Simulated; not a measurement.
A crystal relaxed with r2SCAN in a plane-wave code has space group I-4m2 (No. 119) and a = 3.773 Å, c = 16.607 Å.

```csv
atom,site,x,y,z
B,2a,0.0000,0.0000,0.0000
Xx,4f,0.5000,0.0000,0.4313
Al,4e,0.0000,0.0000,0.3399
Xx,2c,0.0000,0.5000,0.2500
```

The r2SCAN gap is indirect, 1.14 eV (Γ to M), below the direct gap of 1.16 eV at Γ. Least and direct gap differ so little that the kind isn't settled. The lowest empty level at Γ lies only 19 meV higher, so the place of the conduction bottom isn't settled. HSE06 gives an indirect gap of 1.51 eV, from Γ to M; the least direct gap is 1.59 eV at Γ. Meshes: r2SCAN 10×10×10, HSE06 6×6×6.

Problem. Which element is Xx?
A. Bi
B. P
C. As
D. N

Solution. C. Xx is As: an ordered 6-atom cell of Al2BAs3 on the zincblende lattice (I-4m2). B has 4 As at 2.20 Å; As has 2 B at 2.20 Å and 2 Al at 2.42 Å; Al has 4 As at 2.41–2.42 Å; As has 4 Al at 2.41 Å.

All values are calculated for a non-magnetic cell, which may be hypothetical.

Spin-orbit coupling is left out.

Time and hardware: 6 timed runs behind this (inputs of 6 atoms) needed 17 s to 7.5 min of wall time each (median 58 s), on 4 threads of Arm Neoverse V1. The hosts were shared with other jobs. The program was a development build.
